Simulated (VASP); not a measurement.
# LiF in VASP: relaxation of the atoms with LDA

Aim: the relaxation of the atoms of LiF with LDA.

Program: VASP 6.6.1. These are calculated values, not measurements. Logs are shortened: lines on timing, memory, paths and dates and some standing lists are left out, and cuts for length are marked.

## 1. The structure

The cell holds a slab with vacuum, 12 atoms: a = 2.755 Å, b = 2.755 Å, c = 23.742 Å, α = 90.00°, β = 90.00°, γ = 90.00°.

The cell was built by a generator and needn't be a form met in nature.

## 2. Relaxation of the atoms, LDA

The input, INCAR:

```
SYSTEM = LiF
PREC = Accurate ; ENCUT = 520
EDIFF = 1E-6 ; ISMEAR = 0
SIGMA = 0.03 ; LREAL = .FALSE.
LASPH = .TRUE. ; NELM = 120
ALGO = Normal ; ISIF = 2
LWAVE = .FALSE. ; LCHARG = .FALSE.
LDIPOL = .TRUE. ; IDIPOL = 3
DIPOL = 0.5 0.5 0.500 ; GGA = CA
IBRION = 2 ; NSW = 90
EDIFFG = -0.01 ; KPAR = 4
```

The input, KPOINTS:

```
regular mesh
0
G
  9 9 1
  0 0 0
```

The input, POSCAR:

```
LiF
1.0
    2.7553406100      0.0000000000      0.0000000000
    0.0000000000      2.7553406100      0.0000000000
    0.0000000000      0.0000000000     23.7416000000
Li F
6 6
Direct
    0.0000000000      0.0000000000      0.2948411200
    0.5000000000      0.5000000000      0.3769046700
    0.0000000000      0.0000000000      0.4589682200
    0.5000000000      0.5000000000      0.5410317800
    0.0000000000      0.0000000000      0.6230953300
    0.5000000000      0.5000000000      0.7051588800
    0.5000000000      0.5000000000      0.2948411200
    0.0000000000      0.0000000000      0.3769046700
    0.5000000000      0.5000000000      0.4589682200
    0.0000000000      0.0000000000      0.5410317800
    0.5000000000      0.5000000000      0.6230953300
    0.0000000000      0.0000000000      0.7051588800
```

Potentials or basis: VASP PAW LDA potentials, release 64 (Li_sv, F).

Command:

```bash
$ cat potpaw_LDA.64/Li_sv/POTCAR potpaw_LDA.64/F/POTCAR > POTCAR
$ mpirun -np 4 vasp_std > vasp.out
```

OUTCAR:

```text
SYSTEM = LiF
   PREC = Accurate
   ENCUT = 520
   EDIFF = 1E-6
   ISMEAR = 0
   LREAL = .FALSE.
   LASPH = .TRUE.
   NELM = 120
   ISIF = 2
   GGA = CA
   IBRION = 2
   NSW = 90
   EDIFFG = -0.01

 ion  position               nearest neighbor table
   1  0.000  0.000  0.295-   8 1.95   7 1.95   7 1.95   7 1.95   7 1.95
   2  0.500  0.500  0.377-   7 1.95   9 1.95   8 1.95   8 1.95   8 1.95   8 1.95
   3  0.000  0.000  0.459-   8 1.95   9 1.95   9 1.95   9 1.95   9 1.95  10 1.95
   4  0.500  0.500  0.541-  11 1.95  10 1.95  10 1.95  10 1.95  10 1.95   9 1.95
   5  0.000  0.000  0.623-  10 1.95  12 1.95  11 1.95  11 1.95  11 1.95  11 1.95
   6  0.500  0.500  0.705-  11 1.95  12 1.95  12 1.95  12 1.95  12 1.95
   7  0.500  0.500  0.295-   2 1.95   1 1.95   1 1.95   1 1.95   1 1.95
   8  0.000  0.000  0.377-   1 1.95   3 1.95   2 1.95   2 1.95   2 1.95   2 1.95
   9  0.500  0.500  0.459-   2 1.95   3 1.95   3 1.95   3 1.95   3 1.95   4 1.95
  10  0.000  0.000  0.541-   5 1.95   4 1.95   4 1.95   4 1.95   4 1.95   3 1.95
  11  0.500  0.500  0.623-   4 1.95   6 1.95   5 1.95   5 1.95   5 1.95   5 1.95
  12  0.000  0.000  0.705-   5 1.95   6 1.95   6 1.95   6 1.95   6 1.95

  LATTYP: Found a simple tetragonal cell.
 ALAT       =     2.7553406100
 C/A-ratio  =     8.6165753569

  Lattice vectors:

 A1 = (   2.7553406100,   0.0000000000,   0.0000000000)
 A2 = (   0.0000000000,   2.7553406100,   0.0000000000)
 A3 = (   0.0000000000,   0.0000000000,  23.7416000000)

Analysis of symmetry for initial positions (statically):
=====================================================================
 Subroutine PRICEL returns:
 Original cell was already a primitive cell.

 Routine SETGRP: Setting up the symmetry group for a
 simple tetragonal supercell.

 Subroutine GETGRP returns: Found 16 space group operations
 (whereof  8 operations were pure point group operations)
 out of a pool of 16 trial point group operations.

The static configuration has the point symmetry C_4v.
 The point group associated with its full space group is D_4h.

Analysis of symmetry for dynamics (positions and initial velocities):
=====================================================================
 Subroutine PRICEL returns:
 Original cell was already a primitive cell.

 Routine SETGRP: Setting up the symmetry group for a
 simple tetragonal supercell.

 Subroutine GETGRP returns: Found 16 space group operations
 (whereof  8 operations were pure point group operations)
 out of a pool of 16 trial point group operations.

The dynamic configuration has the point symmetry C_4v.
 The point group associated with its full space group is D_4h.

 Subroutine INISYM returns: Found 16 space group operations
 (whereof  8 operations are pure point group operations),
 and found     1 'primitive' translations

----------------------------------------------------------------------------------------

                                     Primitive cell

  volume of cell :     180.2439

  direct lattice vectors                    reciprocal lattice vectors
     2.755340610  0.000000000  0.000000000     0.362931536  0.000000000  0.000000000
     0.000000000  2.755340610  0.000000000     0.000000000  0.362931536  0.000000000
     0.000000000  0.000000000 23.741600000     0.000000000  0.000000000  0.042120160

  length of vectors
     2.755340610  2.755340610 23.741600000     0.362931536  0.362931536  0.042120160

  position of ions in fractional coordinates (direct lattice)
     0.000000000  0.000000000  0.294841120
     0.500000000  0.500000000  0.376904670
     0.000000000  0.000000000  0.458968220
     0.500000000  0.500000000  0.541031780
     0.000000000  0.000000000  0.623095330
     0.500000000  0.500000000  0.705158880
     0.500000000  0.500000000  0.294841120
     0.000000000  0.000000000  0.376904670
     0.500000000  0.500000000  0.458968220
     0.000000000  0.000000000  0.541031780
[... 63 lines left out ...]
   total plane-waves  NPLWV =  72000
   dimension x,y,z NGX =    20 NGY =   20 NGZ =  180
   dimension x,y,z NGXF=    40 NGYF=   40 NGZF=  360
   ions per type =               6   6
   NGX,Y,Z   is equivalent  to a cutoff of  12.07, 12.07, 12.60 a.u.
   NGXF,Y,Z  is equivalent  to a cutoff of  24.13, 24.13, 25.21 a.u.
 SYSTEM =  LiF
   PREC   = accura    normal or accurate (medium, high low for compatibility)
   ISTART =      0    job   : 0-new  1-cont  2-samecut
   ICHARG =      2    charge: 1-file 2-atom 10-const
   ISPIN  =      1    spin polarized calculation?
   LNONCOLLINEAR =      F non collinear calculations
   LSORBIT =      F    spin-orbit coupling
   LASPH  =      T    aspherical Exc in radial PAW
   ENCUT  =  520.0 eV  38.22 Ry    6.18 a.u.   5.12  5.12 44.14*2*pi/ulx,y,z
   NELM   =    120;   NELMIN=  2; NELMDL= -5     # of ELM steps
   EDIFF  = 0.1E-05   stopping-criterion for ELM
   LREAL  =      F    real-space projection
   EDIFFG = -.1E-01   stopping-criterion for IOM
   NSW    =     90    number of steps for IOM
   IBRION =      2    ionic relax: 0-MD 1-quasi-New 2-CG
   NFREE  =      1    steps in history (QN), initial steepest desc. (CG)
   ISIF   =      2    stress and relaxation
   ISYM   =      2    0-nonsym 1-usesym 2-fastsym
   POTIM  = 0.5000    time-step for ionic-motion
   TEBEG  =    0.0;   TEEND  =   0.0 temperature during run
   PSTRESS=    0.0 pullay stress
   NELECT =      60.0000    total number of electrons
   NUPDOWN=      -1.0000    fix difference up-down
   EMIN   =  10.00;   EMAX   =-10.00  energy-range for DOS
   EFERMI =   0.00;   METHOD = LEGACY
   ISMEAR =     0;   SIGMA  =   0.03  broadening in eV -4-tet -1-fermi 0-gaus
   EFERMI_NEDOS =   21; number of points for ismear=-14 and -15
   IALGO  =     38    algorithm
   IMIX   =      4    mixing-type and parameters
     AMIX     =   0.40;   BMIX     =  1.00
     AMIX_MAG =   1.60;   BMIX_MAG =  1.00
  volume/ion in A,a.u.               =      15.02       101.36
  Fermi-wavevector in a.u.,A,eV,Ry     =   1.134589  2.144061 17.514659  1.287291
  Thomas-Fermi vector in A             =   2.271293
   LORBIT       =      0    0 simple, 1 ext, 2 COOP (PROOUT), +10 PAW based schemes
   GGA     = CA    functional components
   LHFCALC =     F    Hartree Fock is set to
   AEXX    =    0.0000 exact exchange contribution
   IVDW    =     0    specifies the selected vdW correction
   LEPSILON=     F    determine dielectric tensor
   LRPA    =     F    only Hartree local field effects (RPA)
 conjugate gradient relaxation of ions
 non-spin polarized calculation
 Gauss-broadening in eV      SIGMA  =   0.03
  energy-cutoff  :      520.00
  volume of cell :      180.24
 maximum number of plane-waves:      4886
   NGX = 11   NGY = 11   NGZ = 89

--------------------------------------- Ionic step        1  -------------------------------------------

 number of electron      60.0000110 magnetization

 Free energy of the ion-electron system (eV)
  ---------------------------------------------------
  ext. energy  EPLUGINS =         0.00000000
  ---------------------------------------------------
  free energy    TOTEN  =       -62.52304093 eV

  energy without entropy =      -62.52304093  energy(sigma->0) =      -62.52304093

------------------------ aborting loop because EDIFF is reached ----------------------------------------

  FORCE on cell =-STRESS in cart. coord.  units (eV):
  Direction    XX          YY          ZZ          XY          YZ          ZX
  --------------------------------------------------------------------------------------
  -------------------------------------------------------------------------------------
  Total       -1.1245602     -1.1245602      0.1447597      0.0000000      0.0000000      0.0000000
  in kB       -9.9961492     -9.9961492      1.2867601      0.0000000      0.0000000      0.0000000
  external PRESSURE =      -6.2351794 kB  Pullay stress =       0.0000000 kB
[... 119 lines left out ...]
  FREE ENERGIE OF THE ION-ELECTRON SYSTEM (eV)
  ---------------------------------------------------
  free  energy   TOTEN  =       -62.5389866292 eV

  energy  without entropy=      -62.5389866292  energy(sigma->0) =      -62.53898663

[... ionic steps 4 to 16 ...]

--------------------------------------- Ionic step       17  -------------------------------------------

 number of electron      60.0000122 magnetization

 dipolmoment           0.000000      0.000000     -0.000000 electrons x Angstroem

------------------------ aborting loop because EDIFF is reached ----------------------------------------

  FORCE on cell =-STRESS in cart. coord.  units (eV):
  Direction    XX          YY          ZZ          XY          YZ          ZX
  --------------------------------------------------------------------------------------
  -------------------------------------------------------------------------------------
  Total       -1.2476837     -1.2476837     -0.2457322      0.0000000      0.0000000      0.0000000
  in kB      -11.0905862    -11.0905862     -2.1842992      0.0000000      0.0000000      0.0000000
  external PRESSURE =      -8.1218238 kB  Pullay stress =       0.0000000 kB
[... 79 lines left out ...]
--------------------------------------- Ionic step       19  -------------------------------------------

 number of electron      60.0000123 magnetization

 dipolmoment           0.000000      0.000000      0.000000 electrons x Angstroem

 Free energy of the ion-electron system (eV)
  ---------------------------------------------------
  ext. energy  EPLUGINS =         0.00000000
  ---------------------------------------------------
  free energy    TOTEN  =       -62.54063157 eV

  energy without entropy =      -62.54063157  energy(sigma->0) =      -62.54063157

 E-fermi :  -4.0691     XC(G=0):  -6.0133

 val. band max:       -4.3461374251   @ k =   0.4444   0.0000   0.0000
 cond. band min:       2.8349562005   @ k =   0.0000   0.0000   0.0000
 fundamental gap:      7.1810936255
 Fermi energy:        -4.0691175967

 k-point     1 :       0.0000    0.0000    0.0000
  band No.  band energies     occupation
      1     -44.1198      2.00000
      2     -44.1196      2.00000
      3     -44.0129      2.00000
      4     -43.9820      2.00000
      5     -43.9453      2.00000
      6     -43.9134      2.00000
[... 589 lines left out ...]
     36      10.7682      0.00000
     37      10.8760      0.00000

------------------------ aborting loop because EDIFF is reached ----------------------------------------

 vacuum level on the upper side and lower side of the slab       (xc-potential included)        -0.170        -0.170

  FORCE on cell =-STRESS in cart. coord.  units (eV):
  Direction    XX          YY          ZZ          XY          YZ          ZX
  --------------------------------------------------------------------------------------
  -------------------------------------------------------------------------------------
  Total       -1.2397314     -1.2397314     -0.2244340      0.0000000     -0.0000000      0.0000000
  in kB      -11.0198987    -11.0198987     -1.9949807      0.0000000     -0.0000000      0.0000000
  external PRESSURE =      -8.0115927 kB  Pullay stress =       0.0000000 kB
[... 27 lines left out ...]
  FREE ENERGIE OF THE ION-ELECTRON SYSTEM (eV)
  ---------------------------------------------------
  free  energy   TOTEN  =       -62.5406315705 eV

  energy  without entropy=      -62.5406315705  energy(sigma->0) =      -62.54063157

 reached required accuracy - stopping structural energy minimisation

 vacuum level on the upper side and lower side of the slab         3.532         3.532
```

It took 4.9 min on 4 MPI ranks of Intel Xeon Platinum 8259CL at 2.50GHz (Skylake/Cascade Lake), shared host; peak memory 0.25 GiB.

What came out:

* Free energy: -62.5406 eV
* Energy gained by relaxing: 1.5 meV/atom
* Ionic steps: 19
* Largest force after relaxing: 0.008 eV/Å
* Band gap on the k mesh: 7.18 eV, indirect (least direct gap 7.27 eV)

Forces on the atoms (eV/Å):
```
Li   0.000  0.000 -0.003
Li   0.000  0.000 -0.002
Li   0.000  0.000  0.008
Li   0.000  0.000 -0.008
Li   0.000  0.000  0.002
Li   0.000  0.000  0.003
F    0.000  0.000 -0.004
F    0.000  0.000  0.000
F    0.000  0.000  0.008
F    0.000  0.000 -0.008
F    0.000  0.000  0.000
F    0.000  0.000  0.004
```

Step by step:
```csv
step,energy change (eV),largest force (eV/Å),pressure (GPa)
1,0.0000,0.3034,-0.62
2,-0.0121,0.1512,-0.65
3,-0.0159,0.0787,-0.67
4,-0.0166,0.0391,-0.67
5,-0.0167,0.0283,-0.68
6,-0.0168,0.0221,-0.68
7,-0.0170,0.0176,-0.69
8,-0.0171,0.0135,-0.70
9,-0.0172,0.0173,-0.71
10,-0.0171,0.0388,-0.74
11,-0.0172,0.0232,-0.72
12,-0.0173,0.0183,-0.73
13,-0.0175,0.0140,-0.76
14,-0.0174,0.0331,-0.82
15,-0.0175,0.0200,-0.78
16,-0.0176,0.0120,-0.80
17,-0.0176,0.0128,-0.81
18,-0.0176,0.0130,-0.81
19,-0.0176,0.0084,-0.80
```

Final structure:
```xyz
12
Lattice="2.7553 0.0000 0.0000 0.0000 2.7553 0.0000 0.0000 0.0000 23.7416" Properties=species:S:1:pos:R:3 pbc="T T T"
Li    0.0000    0.0000    7.0099
Li    1.3777    1.3777    8.9229
Li    0.0000    0.0000   10.8904
Li    1.3777    1.3777   12.8512
Li    0.0000    0.0000   14.8187
Li    1.3777    1.3777   16.7317
F     1.3777    1.3777    6.9529
F     0.0000    0.0000    8.9335
F     1.3777    1.3777   10.8886
F     0.0000    0.0000   12.8530
F     1.3777    1.3777   14.8081
F     0.0000    0.0000   16.7887
```

Levels at points of the mesh, in eV from the valence-band top:
```tsv
k point	band 27	band 28	band 29	band 30	band 31	band 32	band 33	band 34
(0.00, 0.00, 0.00)	-0.16	-0.16	-0.09	-0.09	7.18	7.23	8.47	9.60
```

Caveat: the cutoff is under 1.25 times the usual one of these potentials, so pressure, stress and relaxed cells hold a basis-set (Pulay) error.
